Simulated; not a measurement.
Structure search for Zn₃Cd₂O₅

The calculation used an electronic-structure code, DFT PBE, scalar-relativistic, plane waves, PAW. All cells share a 420 eV cutoff and Γ-centred k meshes spaced at most about 0.3 Å⁻¹ (about 0.25 or finer for metals, 2π included). No spin polarisation.

The zero of energy is the elements' standard structures at the same level (O₂ as a molecule); no fitted shifts are applied.

All energies are static (0 K, no zero-point motion). Larger cells and other orderings weren't all tried, so the list isn't exhaustive. For metals, differences of a few meV/atom aren't resolved. Kohn–Sham gaps at this level usually fall short of measured ones. The zero gap of I-4m2, I4/mmm may come from the functional, which often closes small gaps.

Invented guesses were relaxed alike, and ends that match in structure were merged. ΔE counts from the first row. Coordination counts O atoms around Cd and Zn (those within 1.25 times the shortest such distance or 1.15 times the sum of covalent radii, 1.27 where that leaves under three; a plus sign parts nearer from farther groups; a slash parts the counts of unlike sites). The ends were matched against large subsets of the Crystallography Open Database and the Materials Project, so a missing match doesn't prove that a structure is unreported.

| # | reached from | type and space group | atoms | Å³/atom | coordination | ΔE (meV/atom) | gap on mesh (eV) | in databases |
| --- | --- | --- | --- | --- | --- | --- | --- | --- |
| 1 | Zn and Cd ordered on zinc blende sites | I-4m2 (No. 119) | 10 | 14.0 | Zn 4, Cd 4 | 0 | 0.00 | no match |
| 2 | a relaxed cell, shaken at random and relaxed again | Imm2 (No. 44) | 10 | 13.9 | Zn 4, Cd 4 | 2 | 0.13 | no match |
| 3 | Zn and Cd ordered on rock salt sites | I4/mmm (No. 139) | 10 | 11.7 | Zn 2+4/6, Cd 5+1 | 110 | 0.00 | no match |

The first two are tied within the noise. The first: Space group I-4m2 (No. 119), tetragonal, a = 3.384 Å, c = 24.413 Å. Around Zn on a site of symmetry -4m2 lie 4 O at 2.01 Å; Zn on a site of symmetry 2mm has 4 O at 2.01 Å; Cd is surrounded by 4 O at 2.21 Å; around O on a site of symmetry 2mm lie 4 Zn at 2.01 Å; O on a second site of symmetry 2mm has 2 Zn at 2.01 Å and 2 Cd at 2.21 Å; 1 more site not described. Its energy over the elements is −1.23 eV/atom. Whether it is stable depends on the other phases of the system, which aren't compared here. An observed structure of this formula, if there is one, may be missing.

```
CELL_PARAMETERS angstrom
-1.69185 1.69185 12.20654
1.69185 -1.69185 12.20654
1.69185 1.69185 -12.20654
ATOMIC_POSITIONS crystal
Zn 0.00000 0.00000 0.00000
Zn 0.58926 0.58926 0.00000
Zn 0.41074 0.41074 0.00000
Cd 0.19205 0.19205 0.00000
Cd 0.80795 0.80795 0.00000
O 0.54460 0.04460 0.50000
O 0.13370 0.63370 0.50000
O 0.75000 0.25000 0.50000
O 0.36630 0.86630 0.50000
O 0.95540 0.45540 0.50000
```

The second: Space group Imm2 (No. 44), orthorhombic, a = 3.383 Å, b = 17.353 Å, c = 4.745 Å. Around Zn on a site of symmetry m lie 4 O at 1.98–2.02 Å; around Zn on a site of symmetry mm2 lie 4 O at 2.00–2.03 Å; around Cd lie 4 O at 2.21 Å; O on a site of symmetry m has 1 Zn at 1.98 Å and 3 Cd at 2.21 Å; 2 more sites not described. Counting O atoms around Cd and Zn, the first and the second both have Zn 4, Cd 4. Shaken at random and relaxed again, row 3 falls into row 2, 108 meV/atom lower, so it is a saddle point or a shallow minimum. Cells without such a test can be saddle points.
